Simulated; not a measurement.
Structure: Al2GaN3 as one 6-atom ordering (Imm2) on the zincblende lattice, at its r2SCAN minimum. Space group Imm2 (No. 44), orthorhombic; a = 3.121 Å, b = 9.361 Å, c = 4.409 Å in the conventional setting, 10.73 Å³ an atom. Al has 4 N at 1.89 Å; N has 3 Al at 1.89 Å and 1 Ga at 1.96 Å; Ga has 4 N at 1.94–1.96 Å; N has 2 Al at 1.89 Å and 2 Ga at 1.94 Å.

```cif
data_structure
_symmetry_space_group_name_H-M 'P 1'
_symmetry_Int_Tables_number 1
_cell_length_a 5.4039
_cell_length_b 5.4039
_cell_length_c 5.4039
_cell_angle_alpha 146.432
_cell_angle_beta 59.972
_cell_angle_gamma 131.851
_cell_volume 64.40
loop_
_atom_site_label
_atom_site_type_symbol
_atom_site_fract_x
_atom_site_fract_y
_atom_site_fract_z
_atom_site_occupancy
Al1 Al 0.66728 0.99972 0.66756 1
N1 N 0.42730 0.25653 0.17078 1
Al2 Al 0.33217 0.99972 0.33244 1
N2 N 0.08575 0.25653 0.82922 1
Ga1 Ga 0.00035 0.00035 0.00000 1
N3 N 0.73714 0.23714 0.50000 1
```

3 runs of a plane-wave code on this cell differ in the functional (and in the settings that go with it). Levels are in eV from each run's valence top; v1 is the last filled band, c1 the first empty one.

Run A, mean stress +5.2 GPa (compression positive):

| point | v4 | v3 | v2 | v1 | c1 | c2 |
| --- | --- | --- | --- | --- | --- | --- |
| Γ | -1.35 | -0.08 | -0.04 | 0.00 | 3.26 | 5.80 |
| X | -1.47 | -1.39 | -0.46 | -0.05 | 3.39 | 5.73 |
| F₀ | -2.02 | -1.98 | -1.92 | -0.95 | 4.12 | 4.32 |
| Λ₀ | -0.79 | -0.64 | -0.46 | -0.39 | 5.01 | 5.68 |
| R | -1.99 | -1.88 | -0.67 | -0.64 | 6.10 | 6.50 |
| W | -1.77 | -1.59 | -1.07 | -0.84 | 6.12 | 6.67 |

Run B, mean stress 0.0 GPa (compression positive):

| point | v4 | v3 | v2 | v1 | c1 | c2 |
| --- | --- | --- | --- | --- | --- | --- |
| Γ | -1.39 | -0.09 | -0.05 | 0.00 | 3.82 | 6.46 |
| X | -1.50 | -1.41 | -0.50 | -0.05 | 3.93 | 6.34 |
| F₀ | -2.07 | -2.03 | -1.96 | -0.98 | 4.67 | 4.89 |
| Λ₀ | -0.83 | -0.66 | -0.46 | -0.39 | 5.60 | 6.31 |
| R | -2.02 | -1.92 | -0.69 | -0.67 | 6.78 | 7.14 |
| W | -1.81 | -1.60 | -1.11 | -0.87 | 6.73 | 7.34 |

Run C, mean stress -0.5 GPa (compression positive):

| point | v4 | v3 | v2 | v1 | c1 | c2 |
| --- | --- | --- | --- | --- | --- | --- |
| Γ | -1.47 | -0.09 | -0.05 | 0.00 | 5.30 | 7.89 |
| X | -1.59 | -1.51 | -0.54 | -0.05 | 5.30 | 8.03 |
| F₀ | -2.21 | -2.17 | -2.06 | -1.04 | 6.08 | 6.29 |
| Λ₀ | -0.91 | -0.71 | -0.49 | -0.41 | 7.07 | 7.94 |
| R | -2.14 | -2.06 | -0.74 | -0.72 | 8.36 | 8.63 |
| W | -1.95 | -1.70 | -1.18 | -0.93 | 8.22 | 9.01 |

Task: Match the runs to PBE, r2SCAN, PBE0.

Result: A is PBE, B is r2SCAN, C is PBE0. In order of the gap: PBE 3.26, r2SCAN 3.82, PBE0 5.24 eV. The stress vanishes for r2SCAN, which relaxed the cell.

No spin polarisation. The prototype was imposed, so other structures may be more stable.

The program warns that its thresholds are loose for a hybrid's stress.

Wall times with 6 atoms in the input: PBE band structure, 8.3 s; r2SCAN single point, 15 s; PBE relaxation, 49 s; r2SCAN relaxation, 66 s; PBE0 single point, 95 s. They ran on 4 threads of Arm Neoverse V2. Launch command: `dft run input.yaml --threads 4 --pin off --max-ram 6451MiB --backend cpu --events-out ev --progress --plain --runs-dir out`. This isn't a like-for-like benchmark. The hosts were shared with other jobs. The program was a development build.
